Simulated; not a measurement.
# Cd3O: a bulk modulus from differences

It was reached by relaxing an invented guess, and it needn't be the stable form of this composition.

Method: DFT PBE, scalar-relativistic, plane waves, PAW. Cutoff 420 eV, Γ-centred 12×12×2 mesh (8-atom cell), Gaussian smearing of 0.10 eV, no spin polarisation.

```
CELL_PARAMETERS angstrom
3.35619 0.00000 0.00000
-1.67809 2.90654 0.00000
0.00000 0.00000 15.13645
ATOMIC_POSITIONS crystal
Cd 0.00000 0.00000 0.00000
Cd 0.33333 0.66667 0.18525
Cd 0.66667 0.33333 0.81475
Cd 0.00000 0.00000 0.50000
Cd 0.66667 0.33333 0.34258
Cd 0.33333 0.66667 0.65742
O 0.66667 0.33333 0.09195
O 0.33333 0.66667 0.90805
```

The cell was set to several volumes, with shape and atoms relaxed at each where symmetry leaves them free. Pressure is positive in compression, and energies count from the lowest row. No row has a gap on its mesh.

```tsv
row	V (Å³/atom)	P (GPa)	ΔE (meV/atom)
1	16.242	11.05	67.1
2	16.796	?	?
3	17.349	4.53	14.7
4	17.903	2.06	3.4
5	18.457	-0.01	0.0
6	19.011	-1.70	3.0
7	19.564	-3.10	11.3
8	20.302	-4.59	29.1
```

Question: Find B = −V·ΔP/ΔV from rows 4 and 6 and from rows 1 and 3, and from the two its slope B′ and its value B0 at zero pressure.

Answer: Rows 4 and 6 give −(17.903 + 19.011)/2 × (-1.70 − (2.06))/(19.011 − 17.903) = 62.6 GPa at a mean pressure of 0.18 GPa. Rows 1 and 3 give −(16.242 + 17.349)/2 × (4.53 − (11.05))/(17.349 − 16.242) = 98.9 GPa at a mean pressure of 7.79 GPa. So B′ = (98.9 − 62.6)/(7.79 − (0.18)) = 4.77 and B0 = 62.6 − 4.77 × (0.18) = 61.7 GPa. A third-order Birch–Murnaghan fit to all the energies gives B0 = 61.8 GPa and B′ = 5.2.

Question: Estimate the pressure and energy of row 2.

Answer: From row 5, V0 = 18.457 × (1 + (-0.01)/61.7) = 18.454 Å³/atom. Murnaghan's form P = (B0/B′)·[(V0/V)^B′ − 1] gives (61.7/4.77) × [(18.454/16.796)^4.77 − 1] = 7.33 GPa; the computed pressure is 7.49 GPa, so the estimate is off by -0.16 GPa. The work of compression from row 3, with the mean of the two pressures, gives ΔE = 14.7 + (7.33 + 4.53)/2 × (17.349 − 16.796)/160.2 × 1000 = 35.2 meV/atom (1 eV/Å³ = 160.2 GPa); the computed value is 35.3 meV/atom.

All volumes keep the k mesh of the relaxed cell. A later test with randomly moved atoms came back to the same energy, though modes that don't fit the test's cell weren't probed.

The compression curve describes a fairly soft metal that stiffens steadily as it is squeezed. The structure suggests why: slabs in which oxygen sits between close-packed cadmium planes, as in rock-salt CdO, alternate with cadmium layers that hold no oxygen. Oxygen can take up only part of the cadmium 5s electrons, and the rest probably provide the metallic bonding between those layers. Since the filled 4d shell adds little cohesion, these regions should yield more easily than the ionic Cd–O contacts and keep the overall modulus low. Stiffening under pressure is the usual result of growing Pauli repulsion and electronic kinetic energy.

The difference estimate of B′ is an average over a wide pressure range, and B′ normally falls under compression. That probably explains why it lies below the fitted 5.2 and why the pressure predicted for row 2 is slightly low. A bulk modulus alone can't show how the compression divides between the stacking direction and the layer plane.

Wall-clock times with 8 atoms in the input, where recorded: PBE cell relaxation (2 runs), 23 to 47 s each; PBE fixed-volume relaxation (7 runs), 35 to 45 s each. They ran on one thread of AMD EPYC 9R45 (Zen 5). Launch command: `dft run input.yaml --threads 1 --pin off --max-ram 2560MiB --backend cpu --events-out ev --progress --plain --runs-dir out`. Each time covers all that its run computed. The hosts were shared, and the program was a development build.
